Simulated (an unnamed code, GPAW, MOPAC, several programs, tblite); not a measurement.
What each method gives for WSTe (Janus 2H monolayer)

WSTe (Janus 2H monolayer), relaxed with r2SCAN in the unnamed code, was computed with several methods. The sheet's in-plane cell has a = 3.362 Å, b = 3.362 Å (γ = 120.0°), and its outermost atoms lie 3.36 Å apart along the normal. Around W lie 3 S at 2.44 Å and 3 Te at 2.71 Å; around S lie 3 W at 2.44 Å; around Te lie 3 W at 2.71 Å. Spin-unpolarised throughout. Whether this structure exists isn't addressed.

```
CELL_PARAMETERS angstrom
3.36235 0.00000 0.00000
-1.68117 2.91188 0.00000
0.00000 0.00000 31.26564
ATOMIC_POSITIONS crystal
W 0.33333 0.66667 0.29233
S 0.66667 0.33333 0.33937
Te 0.66667 0.33333 0.23187
```
Periodic in the plane only; c spans the vacuum.

Gaps and times are for a single point on this cell. Times are rough, from shared hosts (Arm Neoverse V1), and each method has its own mesh and cell size. PM7 (MOPAC), GFN1-xTB (tblite), GFN2-xTB (tblite) treat a cluster of cells at its zone centre, which samples few k points: where these miss a band edge, the gap comes out too large for that reason alone. Gaps from k meshes are read at a limited set of points (mesh, symmetry points, PBE's band edges), so each method's own least gap may be somewhat smaller. xTB and the PM methods were fitted mostly to molecules, and can miss a solid's gap by electronvolts. Minimal bases can be far off for gaps. GLLB-SC's gap includes the derivative discontinuity. d marks a direct gap, i an indirect one (no mark: not told apart).

```tsv
method	kind	gap (eV)	atoms computed	processor time
GFN1-xTB (tblite)	tight binding	1.31	27	-
GFN2-xTB (tblite)	tight binding	0.63	27	-
light PBE (260 eV and a coarse mesh)	light plane-wave	1.17 i	3	4.8 s
PBE/single zeta (GPAW)	small basis	0.82 i	3	-
PBE	semilocal	1.17 i	3	18 s
r2SCAN	semilocal	1.26 i	3	43 s
PM7 (MOPAC)	semi-empirical	5.30	27	-
GLLB-SC (GPAW)	model potential	1.64	3	-
```

Against r2SCAN (1.26 eV) and with closed or daggered gaps left aside, the nearest gap at the points sampled is that of GFN1-xTB (tblite) (+0.05 eV) and the farthest that of PM7 (MOPAC) (+4.04 eV). r2SCAN is only a yardstick of convenience: semilocal gaps usually lie below measured ones, which GLLB-SC and hybrids aim to mend.

No spin-orbit coupling is included; it can move band edges with weight on the heavy atoms by tenths of an eV.
